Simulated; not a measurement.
# Structure search for SiGe7

The calculation used DFT PBE, scalar-relativistic, plane waves, PAW. All cells share a 420 eV cutoff and Γ-centred k meshes spaced at most about 0.3 Å⁻¹ (about 0.25 or finer for metals, 2π included). No spin polarisation.

The zero of energy is the elements' standard structures at the same level; no fitted shifts are applied.

These are static total energies at zero pressure. The comparison covers the computed candidates alone. For metals, differences of a few meV/atom aren't resolved. The zero gap of P-4m2, R-3m, P-43m, P6_3mc may come from the functional, which often closes small gaps.

Invented guesses were relaxed alike, and ends that match in structure were merged. ΔE counts from the first row. Coordination counts Ge atoms around Si (those within 1.25 times the shortest such distance or 1.15 times the sum of covalent radii).

```csv
#,reached from,type and space group,atoms,Å³/atom,coordination,ΔE (meV/atom),gap on mesh (eV)
1,a cell proposed by chemical analogy,P-4m2 (No. 115),8,23.4,Si 4,0,0.00
2,a cell proposed by chemical analogy,R-3m (No. 166),16,23.4,Si 3,0,0.00
3,a cell proposed by chemical analogy,P-43m (No. 215),8,23.4,Si 4,0,0.00
4,a cell proposed by chemical analogy,P6_3mc (No. 186),16,23.3,Si 4,15,0.00
```

The first two are tied within the noise. The first: Space group P-4m2 (No. 115), tetragonal, a = 4.045 Å, c = 11.436 Å. Si has 4 Ge at 2.45 Å; Ge on a site of symmetry 2mm has 2 Si at 2.45 Å and 2 Ge at 2.49 Å; around Ge on a second site of symmetry 2mm lie 4 Ge at 2.49 Å; Ge on a third site of symmetry 2mm has 4 Ge at 2.49 Å; Ge on a site of symmetry -4m2 is surrounded by 4 Ge at 2.49 Å. Its energy over the elements is +0.01 eV/atom. The formation energy is too near zero to say whether this cell lies below the elements. An observed structure of this formula, if there is one, may be missing.

```
CELL_PARAMETERS angstrom
4.04500 0.00000 0.00000
0.00000 4.04500 0.00000
0.00000 0.00000 11.43565
ATOMIC_POSITIONS crystal
Si 0.00000 0.00000 0.00000
Ge 0.00000 0.50000 0.87968
Ge 0.50000 0.50000 0.75280
Ge 0.50000 0.00000 0.62647
Ge 0.00000 0.00000 0.50000
Ge 0.50000 0.00000 0.12032
Ge 0.50000 0.50000 0.24720
Ge 0.00000 0.50000 0.37353
```

The second: Space group R-3m (No. 166), trigonal, a = 8.089 Å, c = 19.807 Å. Si has 1 Si at 2.41 Å and 3 Ge at 2.45 Å; around Ge on a site of symmetry m lie 4 Ge at 2.48–2.49 Å; Ge on a second site of symmetry m has 1 Si at 2.45 Å and 3 Ge at 2.49–2.50 Å; Ge on a site of symmetry 3m has 4 Ge at 2.48 Å. Counting Ge atoms around Si, the first has Si 4 and the second has Si 3. Cells relaxed within their symmetry can be saddle points.

Space group R-3m:H (No. 166). a = 8.089 Å, b = 8.089 Å, c = 19.807 Å, α = 90.00°, β = 90.00°, γ = 120.00°
```tsv
atom	site	symmetry	x	y	z
Si	6c	3m	0.3333	0.6667	0.6058
Ge	18h	.m	0.6668	0.8334	0.2708
Ge	18h	.m	0.1645	0.3290	0.8964
Ge	6c	3m	0.3333	0.6667	0.2292
```
